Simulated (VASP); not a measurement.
# From an unnamed-code input to VASP: AlP (strained zincblende)

Unnamed-code input

```yaml
crystal:
  lattice:
    - [0.0, 2.7814417687, 2.6974392011]
    - [2.7814417687, 0.0, 2.6974392011]
    - [2.7814417687, 2.7814417687, 0.0]
  atoms:
    - { symbol: Al, position: [0.0, 0.0, 0.0] }
    - { symbol: P, position: [0.25, 0.25, 0.25] }
kpoints:
  mp_grid: { grid: [8, 8, 8] }
  band_path:
    path:
      - [0.0, 0.0, 0.0]
      - [-0.5, -0.5, 0.0]
      - [-0.375, -0.375, 0.25]
      - [-0.375, 0.0, 0.375]
      - [0.0, 0.0, 0.5]
      - [-0.5, -0.25, 0.25]
    npoints: 1
hamiltonian:
  xc: pbe
scf:
  occupations: { method: fermi_dirac, width: 0.02 }
  n_extra_bands: 4
output:
  forces: true
  stress: true
  eigenvalues: true
```

**Question.** Write VASP inputs for this cell and level of theory.

**Answer.** 

INCAR

```
ISMEAR = -1
NSW = 0
ENCUT = 520
NELM = 120
LASPH = .TRUE.
LREAL = .FALSE.
EDIFF = 1E-7
LWAVE = .FALSE.
ISIF = 2
IBRION = -1
NBANDS = 11
PREC = Accurate
SIGMA = 0.02
LCHARG = .FALSE.
GGA = PE
```

KPOINTS

```
KPOINTS created by Atomic Simulation Environment
0
Gamma
8 8 8
0 0 0
```

KPOINTS_OPT

```
special points
6
Reciprocal
0.0000000000 0.0000000000 0.0000000000 1
-0.5000000000 -0.5000000000 0.0000000000 1
-0.3750000000 -0.3750000000 0.2500000000 1
-0.3750000000 0.0000000000 0.3750000000 1
0.0000000000 0.0000000000 0.5000000000 1
-0.5000000000 -0.2500000000 0.2500000000 1
```

POSCAR

```
Al P
 1.0000000000000000
     0.0000000000000000    2.7814417687000002    2.6974392010999999
     2.7814417687000002    0.0000000000000000    2.6974392010999999
     2.7814417687000002    2.7814417687000002    0.0000000000000000
 Al  P
   1   1
Cartesian
  0.0000000000000000  0.0000000000000000  0.0000000000000000
  1.3907208843500001  1.3907208843500001  1.3487196005500002
```

VASP ran with the recommended PBE PAW datasets (8 valence electrons in the cell). Other inputs would serve too.

|  | unnamed code | VASP |
| --- | --- | --- |
| gap between bands v and c | 1.44 eV | 1.44 eV |
| least direct gap | 2.99 eV | 2.99 eV |
| pressure | 0.0 GPa | -0.1 GPa |

The two codes use different PAW datasets and cutoffs. VASP's cell holds 8 valence electrons and the unnamed code's 8. The unnamed code's stress includes a Pulay correction; VASP's doesn't.

Cost: the PBE single point behind this (2 atoms in its input) took 43 s (wall time) on one MPI rank of Intel Xeon Platinum 8488C. Command: `mpirun -np 1 vasp_std`. The host was shared with other jobs.
